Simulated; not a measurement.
The elements of this relaxed trial crystal are hidden behind letters.

```
lattice vectors (Å)
   2.7306    0.0000    0.0000
  -1.3653    2.3648    0.0000
   0.0000    0.0000   21.9726
fractional positions
X 0.6667 0.3333 0.7500
X 0.3333 0.6667 0.2500
Z 0.6667 0.3333 0.9503
Z 0.6667 0.3333 0.1500
Z 0.6667 0.3333 0.3500
Z 0.6667 0.3333 0.5497
Z 0.3333 0.6667 0.6500
Z 0.3333 0.6667 0.8500
Z 0.3333 0.6667 0.0497
Z 0.3333 0.6667 0.4503
```

The calculation used DFT PBE, scalar-relativistic, plane waves, PAW. Settings of the last relaxation (10-atom cell): 420 eV, 18×18×2 k points, Gaussian smearing of 0.10 eV, no spin polarisation.

* Space group: P6_3/mmc (No. 194)
* Conventional cell: a = 2.731 Å, c = 21.973 Å
* Volume per atom: 14.19 Å³
* Density: 14.13 g/cm³
* Energy over the elements: +0.03 eV/atom
* Gap on the 18×18×2 mesh of the 10-atom cell: 0 eV (a metal)

Energies are uncorrected and count from the elements' standard states at the same level.

Task: X is a d-block element of period 6 and Z is a d-block element of period 5. Which elements are they?

Result: X = Ir, Z = Rh, so the formula is IrRh4. Density times volume gives a mean mass of 14.13 × 14.19/1.6605 = 120.7 u per atom, and this set has 120.8 u. Ir has 6 Rh at 2.70 Å and 6 Ir at 2.73 Å; Rh on its first site has 12 Rh at 2.69–2.73 Å; Rh on its second site has 3 Ir at 2.70 Å and 9 Rh at 2.71–2.73 Å. Other sets within the hints have nearly the same mass, so mass alone doesn't settle it; this one was computed.

Spin–orbit coupling, which can matter for Ir, is left out. A later test with randomly moved atoms came back to the same energy, though modes that don't fit the test's cell weren't probed.

Wall time of the runs with 10 atoms in the input, where recorded: PBE single point (2 runs), 1.8 to 7 s each; PBE cell relaxation, 29 s. They ran on 4 threads of Intel Xeon Platinum 8375C (Ice Lake). Launch command: `dft run input.yaml --threads 4 --pin off --max-ram 8192MiB --backend cpu --events-out ev --progress --plain --runs-dir out`. Each time covers all that its run computed. The hosts were shared with other jobs. The program was a development build.
